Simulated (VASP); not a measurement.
# Mg (Im-3m) in VASP: electric field gradients with r2SCAN

Aim: the electric field gradients of Mg with r2SCAN.

Everything below comes from runs of VASP 6.6.1. Logs are shortened: lines on timing, memory, paths and dates and some standing lists are left out, and cuts for length are marked.

### 1 Starting point

The structure is cubic, space group Im-3m (No. 229). Conventional cell: a = 3.584 Å, b = 3.584 Å, c = 3.584 Å, α = 90.00°, β = 90.00°, γ = 90.00°. Mg (site symmetry m-3m) has 8 Mg at 3.10 Å as nearest neighbours.

This isn't the form of Mg at room conditions, which is hcp.

### 2 Electric field gradients, r2SCAN

POSCAR

```
Mg
1.0
   -1.7918605652      1.7918605652      1.7918605652
    1.7918605652     -1.7918605652      1.7918605652
    1.7918605652      1.7918605652     -1.7918605652
Mg
1
Direct
    0.0000000000      0.0000000000      0.0000000000
```

INCAR.step1

```
ALGO = Normal
EDIFF = 1E-4
ENCUT = 520
GGA = PE
ISMEAR = -1
LASPH = T
LCHARG = F
LREAL = F
LWAVE = T
NBANDS = 7
NELM = 80
PREC = Accurate
SIGMA = 0.05
```

INCAR.step2

```
ALGO = Normal
EDIFF = 1E-8
ENCUT = 520
ISIF = 2
ISMEAR = -1
ISTART = 1
LASPH = T
LCHARG = F
LEFG = T
LMIXTAU = T
LREAL = F
LWAVE = F
METAGGA = R2SCAN
NBANDS = 7
NELM = 80
PREC = Accurate
SIGMA = 0.05
```

KPOINTS

```
k-points
0
Gamma
  13 13 13
```

Potentials or basis: VASP PAW PBE potentials, release 64 (Mg).

The run is started by

```bash
$ cat potpaw_PBE.64/Mg/POTCAR > POTCAR
$ cp INCAR.step1 INCAR
$ mpirun -np 1 vasp_std > vasp.out
$ cp INCAR.step2 INCAR
$ mpirun -np 1 vasp_std > vasp.out
```

OUTCAR:

```text
EDIFF = 1E-8
   ENCUT = 520
   ISIF = 2
   ISMEAR = -1
   ISTART = 1
   LASPH = T
   LREAL = F
   METAGGA = R2SCAN
   NELM = 80
   PREC = Accurate

 ion  position               nearest neighbor table
   1  0.000  0.000  0.000-

  LATTYP: Found a body centered cubic cell.
 ALAT       =     3.5837211304

  Lattice vectors:

 A1 = (  -1.7918605652,   1.7918605652,   1.7918605652)
 A2 = (   1.7918605652,  -1.7918605652,   1.7918605652)
 A3 = (   1.7918605652,   1.7918605652,  -1.7918605652)

Analysis of symmetry for initial positions (statically):
=====================================================================
 Subroutine PRICEL returns:
 Original cell was already a primitive cell.

 Routine SETGRP: Setting up the symmetry group for a
 body centered cubic supercell.

 Subroutine GETGRP returns: Found 48 space group operations
 (whereof 48 operations were pure point group operations)
 out of a pool of 48 trial point group operations.

The static configuration has the point symmetry O_h .

Analysis of symmetry for dynamics (positions and initial velocities):
=====================================================================
 Subroutine PRICEL returns:
 Original cell was already a primitive cell.

 Routine SETGRP: Setting up the symmetry group for a
 body centered cubic supercell.

 Subroutine GETGRP returns: Found 48 space group operations
 (whereof 48 operations were pure point group operations)
 out of a pool of 48 trial point group operations.

The dynamic configuration has the point symmetry O_h .

 Subroutine INISYM returns: Found 48 space group operations
 (whereof 48 operations are pure point group operations),
 and found     1 'primitive' translations

----------------------------------------------------------------------------------------

                                     Primitive cell

  volume of cell :      23.0130

  direct lattice vectors                    reciprocal lattice vectors
    -1.791860565  1.791860565  1.791860565     0.000000000  0.279039569  0.279039569
     1.791860565 -1.791860565  1.791860565     0.279039569  0.000000000  0.279039569
     1.791860565  1.791860565 -1.791860565     0.279039569  0.279039569  0.000000000

  length of vectors
     3.103593539  3.103593539  3.103593539     0.394621543  0.394621543  0.394621543

  position of ions in fractional coordinates (direct lattice)
     0.000000000  0.000000000  0.000000000

  ion indices of the primitive-cell ions
   primitive index   ion index
                 1           1

----------------------------------------------------------------------------------------

 KPOINTS: k-points

Automatic generation of k-mesh.
 Grid dimensions read from file:
 generate k-points for:   13   13   13

 Generating k-lattice:

  Cartesian coordinates                     Fractional coordinates (reciprocal lattice)
     0.000000000  0.021464582  0.021464582     0.076923077  0.000000000  0.000000000
     0.021464582  0.000000000  0.021464582     0.000000000  0.076923077  0.000000000
     0.021464582  0.021464582  0.000000000     0.000000000  0.000000000  0.076923077

  Length of vectors
     0.030355503  0.030355503  0.030355503

  Shift w.r.t. Gamma in fractional coordinates (k-lattice)
     0.000000000  0.000000000  0.000000000

 Subroutine IBZKPT returns following result:
 ===========================================

 Found     84 irreducible k-points:

 Following reciprocal coordinates:
            Coordinates               Weight
  0.000000  0.000000  0.000000      1.000000
  0.076923  0.000000  0.000000     12.000000
  0.153846  0.000000  0.000000     12.000000
  0.230769  0.000000  0.000000     12.000000
  0.307692  0.000000  0.000000     12.000000
  0.384615  0.000000  0.000000     12.000000
[... 16 lines left out ...]
  0.153846  0.076923  0.076923     24.000000
  0.230769  0.076923  0.076923     24.000000
 [... further k-points ...]
   k-points           NKPTS =     84   k-points in BZ     NKDIM =     84   number of bands    NBANDS=      7
   number of dos      NEDOS =    301   number of ions     NIONS =      1
   total plane-waves  NPLWV =  13824
   dimension x,y,z NGX =    24 NGY =   24 NGZ =   24
   dimension x,y,z NGXF=    48 NGYF=   48 NGZF=   48
   ions per type =               1
   NGX,Y,Z   is equivalent  to a cutoff of  12.86, 12.86, 12.86 a.u.
   NGXF,Y,Z  is equivalent  to a cutoff of  25.71, 25.71, 25.71 a.u.
 SYSTEM =  unknown system
   PREC   = accura    normal or accurate (medium, high low for compatibility)
   ISTART =      1    job   : 0-new  1-cont  2-samecut
   ICHARG =      0    charge: 1-file 2-atom 10-const
   ISPIN  =      1    spin polarized calculation?
   LNONCOLLINEAR =      F non collinear calculations
   LSORBIT =      F    spin-orbit coupling
   LASPH  =      T    aspherical Exc in radial PAW
   ENCUT  =  520.0 eV  38.22 Ry    6.18 a.u.   5.77  5.77  5.77*2*pi/ulx,y,z
   NELM   =     80;   NELMIN=  2; NELMDL=  0     # of ELM steps
   EDIFF  = 0.1E-07   stopping-criterion for ELM
   LREAL  =      F    real-space projection
   EDIFFG = 0.1E-06   stopping-criterion for IOM
   NSW    =      0    number of steps for IOM
   IBRION =     -1    ionic relax: 0-MD 1-quasi-New 2-CG
   NFREE  =      0    steps in history (QN), initial steepest desc. (CG)
   ISIF   =      2    stress and relaxation
   ISYM   =      2    0-nonsym 1-usesym 2-fastsym
   POTIM  = 0.5000    time-step for ionic-motion
   TEBEG  =    0.0;   TEEND  =   0.0 temperature during run
   PSTRESS=    0.0 pullay stress
   NELECT =       2.0000    total number of electrons
   NUPDOWN=      -1.0000    fix difference up-down
   EMIN   =  10.00;   EMAX   =-10.00  energy-range for DOS
   EFERMI =   0.00;   METHOD = LEGACY
   ISMEAR =    -1;   SIGMA  =   0.05  broadening in eV -4-tet -1-fermi 0-gaus
   EFERMI_NEDOS =   21; number of points for ismear=-14 and -15
   IALGO  =     38    algorithm
   IMIX   =      4    mixing-type and parameters
     AMIX     =   0.40;   BMIX     =  1.00
     AMIX_MAG =   1.60;   BMIX_MAG =  1.00
  volume/ion in A,a.u.               =      23.01       155.30
  Fermi-wavevector in a.u.,A,eV,Ry     =   0.725149  1.370333  7.154503  0.525841
  Thomas-Fermi vector in A             =   1.815798
   LORBIT       =      0    0 simple, 1 ext, 2 COOP (PROOUT), +10 PAW based schemes
   METAGGA = R2SCAN    functional components
   LHFCALC =     F    Hartree Fock is set to
   AEXX    =    0.0000 exact exchange contribution
   IVDW    =     0    specifies the selected vdW correction
   LEPSILON=     F    determine dielectric tensor
   LRPA    =     F    only Hartree local field effects (RPA)
 non-spin polarized calculation
  energy-cutoff  :      520.00
  volume of cell :       23.01
 maximum number of plane-waves:       632
   NGX = 11   NGY = 11   NGZ = 11

 number of electron       2.0000000 magnetization

 Free energy of the ion-electron system (eV)
  ---------------------------------------------------
  ext. energy  EPLUGINS =         0.00000000
  ---------------------------------------------------
  free energy    TOTEN  =        -4.11431824 eV

  energy without entropy =       -4.10878512  energy(sigma->0) =       -4.11155168

 E-fermi :   2.6946     XC(G=0):  -9.0318

 val. band max:        2.6885094178   @ k =   0.3846   0.0769   0.0769
 cond. band min:       2.7150949531   @ k =   0.3077   0.2308   0.1538
 fundamental gap:      0.0265855354
 Fermi energy:         2.6946351742

 k-point     1 :       0.0000    0.0000    0.0000
  band No.  band energies     occupation
      1      -4.7387      2.00000
      2      16.5395      0.00000
      3      16.5395      0.00000
      4      16.5395      0.00000
      5      18.6940      0.00000
      6      18.6940      0.00000
      7      19.0104      0.00000

 k-point     2 :       0.0769    0.0000    0.0000
  band No.  band energies     occupation
      1      -4.5906      2.00000
      2      14.8942      0.00000
      3      15.8138      0.00000
      4      15.9154      0.00000
      5      17.4554      0.00000
      6      17.7439      0.00000
      7      19.1992      0.00000
[... 201 lines left out ...]
 k-point    23 :       0.1538    0.0769    0.0769
  band No.  band energies     occupation
      1      -3.1220      2.00000
      2       9.4875      0.00000
      3      10.9319      0.00000
      4      12.1537      0.00000
      5      18.1639      0.00000
      6      18.5480      0.00000
      7      20.4717      0.00000

 k-point    24 :       0.2308    0.0769    0.0769
  band No.  band energies     occupation
      1      -2.1073      2.00000
      2       6.9942      0.00000
      3      10.1036      0.00000
      4      11.3853      0.00000
      5      17.4607      0.00000
      6      18.1610      0.00000
      7      21.3133      0.00000

 [... further k-points ...]

------------------------ aborting loop because EDIFF is reached ----------------------------------------

  FORCE on cell =-STRESS in cart. coord.  units (eV):
  Direction    XX          YY          ZZ          XY          YZ          ZX
  --------------------------------------------------------------------------------------
  -------------------------------------------------------------------------------------
  Total       -0.1435242     -0.1435242     -0.1435242     -0.0000000     -0.0000000      0.0000000
  in kB       -9.9922437     -9.9922437     -9.9922437     -0.0000000     -0.0000000      0.0000000
  external PRESSURE =      -9.9922437 kB  Pullay stress =       0.0000000 kB

 VOLUME and BASIS-vectors are now :
 -----------------------------------------------------------------------------
  energy-cutoff  :      520.00
  volume of cell :       23.01
      direct lattice vectors                 reciprocal lattice vectors
    -1.791860565  1.791860565  1.791860565     0.000000000  0.279039569  0.279039569
     1.791860565 -1.791860565  1.791860565     0.279039569  0.000000000  0.279039569
     1.791860565  1.791860565 -1.791860565     0.279039569  0.279039569  0.000000000

 POSITION                                       TOTAL-FORCE (eV/Angst)
 -----------------------------------------------------------------------------------
      0.00000      0.00000      0.00000         0.000000      0.000000      0.000000
 -----------------------------------------------------------------------------------
    total drift:                               -0.000000      0.000000      0.000000

  FREE ENERGIE OF THE ION-ELECTRON SYSTEM (eV)
  ---------------------------------------------------
  free  energy   TOTEN  =        -4.1143182390 eV

  energy  without entropy=       -4.1087851232  energy(sigma->0) =       -4.11155168

 Electric field gradients (V/A^2)
---------------------------------------------------------------------
 ion       V_xx      V_yy      V_zz      V_xy      V_xz      V_yz
---------------------------------------------------------------------
   1      -0.000     0.000     0.000    -0.000    -0.000    -0.000
---------------------------------------------------------------------

 Electric field gradients after diagonalization (V/A^2)
 (convention: |V_zz| > |V_xx| > |V_yy|)
----------------------------------------------------------------------
 ion       V_xx      V_yy      V_zz     asymmetry (V_yy - V_xx)/ V_zz
----------------------------------------------------------------------
   1       0.000     0.000    -0.000       0.000
----------------------------------------------------------------------

           NMR quadrupolar parameters

 Cq : quadrupolar parameter    Cq=e*Q*V_zz/h
 eta: asymmetry parameters     (V_yy - V_xx)/ V_zz
 Q  : nuclear electric quadrupole moment in mb (millibarn)
----------------------------------------------------------------------
 ion       Cq(MHz)       eta       Q (mb)
----------------------------------------------------------------------
   1      -0.000       0.000       1.000
----------------------------------------------------------------------
```

It took 37 s on 1 thread of AMD EPYC 9R45 (Zen 5), shared host; peak memory 0.11 GiB.

Results:

| Property | Result |
| --- | --- |
| Free energy | -4.1143 eV |
| Pressure | -1.0 GPa |
| Band gap on the k mesh | none (metal or under the smearing width) |

Electric field gradients, principal values (V/Å²):
| atom | Vxx | Vyy | Vzz |
| --- | --- | --- | --- |
| 1 Mg | 0.000 | 0.000 | 0.000 |

Caveat: the PAW data sets were made with another functional, which shifts forces and pressure a little.
